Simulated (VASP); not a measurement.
# A VASP 6.6.1 single-point calculation on CdTe

INCAR

```
IBRION = -1
ENCUT = 520
NELM = 86
NSW = 0
SIGMA = 0.02
ISIF = 2
ISMEAR = -1
PREC = Accurate
GGA = PE
NBANDS = 16
LREAL = .FALSE.
EDIFF = 1E-7
LWAVE = .FALSE.
LASPH = .TRUE.
LCHARG = .FALSE.
```

KPOINTS

```
KPOINTS created by Atomic Simulation Environment
0
Monkhorst-Pack
6 6 6
0 0 0
```

POSCAR

```
Cd Te
 1.0000000000000000
    -0.1567312606000000    3.2544220602000000    3.2544220602000000
     3.2544220602000000   -0.1567312606000000    3.2544220602000000
     3.2544220602000000    3.2544220602000000   -0.1567312606000000
 Cd  Te
   1   1
Cartesian
 -0.0284393655129598 -0.0284393655129598 -0.0284393655129598
  1.6164675804629598  1.6164675804629598  1.6164675804629598
```

The recommended PBE PAW datasets give the neutral cell 18 valence electrons.

Command

```
mpirun -np 1 vasp_std
```

Task: Predict the outcome of this run.

Result: It converged. Results: gap between bands v and c on the k mesh 1.23 eV; least direct gap on the k mesh 1.25 eV; pressure -0.6 GPa. Band v is the last that the valence electrons fill when counted band by band, and c is the next.

OSZICAR

```
N       E                     dE             d eps       ncg     rms          rms(c)
DAV:   1     0.101869218963E+03    0.10187E+03   -0.81864E+03   896   0.964E+02
DAV:   2    -0.125834237735E+01   -0.10313E+03   -0.98105E+02  1072   0.235E+02
DAV:   3    -0.499066437631E+01   -0.37323E+01   -0.37271E+01  1032   0.465E+01
DAV:   4    -0.502667467654E+01   -0.36010E-01   -0.36009E-01  1368   0.401E+00
DAV:   5    -0.502676469062E+01   -0.90014E-04   -0.90014E-04  1104   0.186E-01    0.475E+00
DAV:   6    -0.479828711673E+01    0.22848E+00   -0.38815E-01  1032   0.688E+00    0.402E+00
DAV:   7    -0.478296248850E+01    0.15325E-01   -0.10203E-01  1032   0.201E+00    0.159E+00
DAV:   8    -0.478386679233E+01   -0.90430E-03   -0.94564E-03   960   0.107E+00    0.435E-01
DAV:   9    -0.478422247861E+01   -0.35569E-03   -0.10280E-03  1040   0.308E-01    0.888E-02
DAV:  10    -0.478427324739E+01   -0.50769E-04   -0.10745E-04  1136   0.102E-01    0.541E-02
DAV:  11    -0.478431709815E+01   -0.43851E-04   -0.79058E-05  1000   0.507E-02    0.342E-02
DAV:  12    -0.478431625633E+01    0.84183E-06   -0.29576E-06  1128   0.122E-02    0.189E-02
DAV:  13    -0.478431622257E+01    0.33759E-07   -0.86465E-07  1080   0.423E-03
   1 F= -.47843162E+01 E0= -.47843162E+01  d E =-.109589E-11
```

Standard output (part)

```
POSCAR found type information on POSCAR CdTe
 POSCAR found :  2 types and       2 ions
 LDA part: xc-table for (Slater+PW92), standard interpolation
 POSCAR, INCAR and KPOINTS ok, starting setup
 WAVECAR not read
 entering main loop
```

The shifted mesh misses Γ, so a band edge there is missed.

On sound settings PBE gives a gap of 0.46 eV on its mesh and a pressure of -0.6 GPa for the intended cell.

Timing: the VASP run behind this (2 atoms in its input) took 30 s of wall time on one MPI rank of Intel Xeon Platinum 8488C. The host was shared with other jobs, which can slow a run.
